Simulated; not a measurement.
Method: DFT PBE, scalar-relativistic, plane waves, PAW. Cutoff 420 eV, Γ-centred meshes of about 0.25 Å⁻¹ or finer for metals and 0.3 Å⁻¹ for insulators (2π included), Gaussian smearing. No spin polarisation.

All energies are static (0 K, no zero-point motion).

Two forms of Zr3TiB4 were relaxed alike.

1.

```yaml
crystal:
  lattice:
    - [3.16265, 0.00000, 0.00000]
    - [-1.58133, 2.73894, 0.00000]
    - [0.00000, 0.00000, 12.06045]
  atoms:
    - { symbol: Zr, position: [0.66667, 0.33333, 0.00000] }
    - { symbol: Zr, position: [0.66667, 0.33333, 0.70722] }
    - { symbol: Zr, position: [0.66667, 0.33333, 0.29278] }
    - { symbol: Ti, position: [0.00000, 0.00000, 0.50000] }
    - { symbol: B, position: [0.00000, 0.00000, 0.85213] }
    - { symbol: B, position: [0.33333, 0.66667, 0.85187] }
    - { symbol: B, position: [0.00000, 0.00000, 0.14787] }
    - { symbol: B, position: [0.33333, 0.66667, 0.14813] }
```

2.

```yaml
crystal:
  lattice:
    - [3.19114, 0.00000, 0.00000]
    - [0.00000, 3.47510, 0.00000]
    - [0.00000, 0.00000, 9.26548]
  atoms:
    - { symbol: Zr, position: [0.50000, 0.00000, 0.13491] }
    - { symbol: Zr, position: [0.00000, 0.50000, 0.36122] }
    - { symbol: Zr, position: [0.50000, 0.50000, 0.65322] }
    - { symbol: Ti, position: [0.00000, 0.00000, 0.86095] }
    - { symbol: B, position: [0.00000, 0.50000, 0.03852] }
    - { symbol: B, position: [0.50000, 0.50000, 0.93624] }
    - { symbol: B, position: [0.00000, 0.00000, 0.55812] }
    - { symbol: B, position: [0.50000, 0.00000, 0.45682] }
```

**Question.** Which is lower in energy, and by how much?

**Answer.** Cell 1 is lower, by 22 meV/atom. Cell 1 has space group P-6m2 (No. 187), 13.1 Å³/atom and no gap on its mesh; cell 2 has space group Pmm2 (No. 25), 12.8 Å³/atom and no gap. Counting B atoms around Ti and Zr (those within 1.25 times the shortest such distance or 1.15 times the sum of covalent radii, 1.27 where that leaves under three; a plus sign parts nearer from farther groups; the shortest distance is added where it exceeds 1.18 times the sum of covalent radii; a slash parts the counts of unlike sites), cell 1 has Zr 6/12, Ti 8+12 from 4.2 Å and cell 2 has Zr 6+1/7, Ti 6+1. Cell 1 holds B–B nets (shortest 1.83 Å); cell 2 holds B–B chains (shortest 1.85 Å). In cell 1, around Zr on a site of symmetry -6m2 lie 12 B at 2.55 Å and 6 Zr at 3.16 Å; around Ti lie 6 Zr at 3.10 Å and 6 Ti at 3.16 Å; B on its first site is surrounded by 3 B at 1.83 Å and 6 Zr at 2.53–2.55 Å; 2 more sites not described. In cell 2, Zr on its first site has 6 B at 2.52–2.53 Å, 1 B at 2.98 Å, 2 Ti at 3.00 Å and 6 Zr at 3.16–3.19 Å; around Ti lie 6 B at 2.39–2.46 Å, 1 B at 2.81 Å and 6 Zr at 3.00–3.04 Å; B on its first site has 2 B at 1.86 Å, 2 Ti at 2.39 Å and 4 Zr at 2.52 Å; 5 more sites not described. Both come from trial cells of a structure search, whose lowest cell (P-6m2, 13.0 Å³/atom) lies 21 meV/atom below the lower of the two.

For metals, differences of a few meV/atom aren't resolved. A magnetic state wasn't ruled out in cells without spin, among them Pmm2. Trial moments fell under 0.15 μB along the way in P-6m2 and Pmm2; another start might hold them. With atoms moved at random, cell 1 came back. Cell 2 had no clear such test and can be a saddle point. Some candidate types were left out of the draw beforehand, so a known form may be missing.

Wall times with 8 atoms in the input, where recorded: PBE single point (2 runs), 17 to 41 s each; PBE cell relaxation (3 runs), 56 s to 2.8 min each. They ran on one thread of Intel Xeon Platinum 8488C (Sapphire Rapids). Launch command: `dft run input.yaml --threads 1 --pin off --max-ram 2560MiB --backend cpu --events-out ev --progress --plain --runs-dir out`. This isn't a like-for-like benchmark. The hosts were shared with other jobs. The program was a development build.
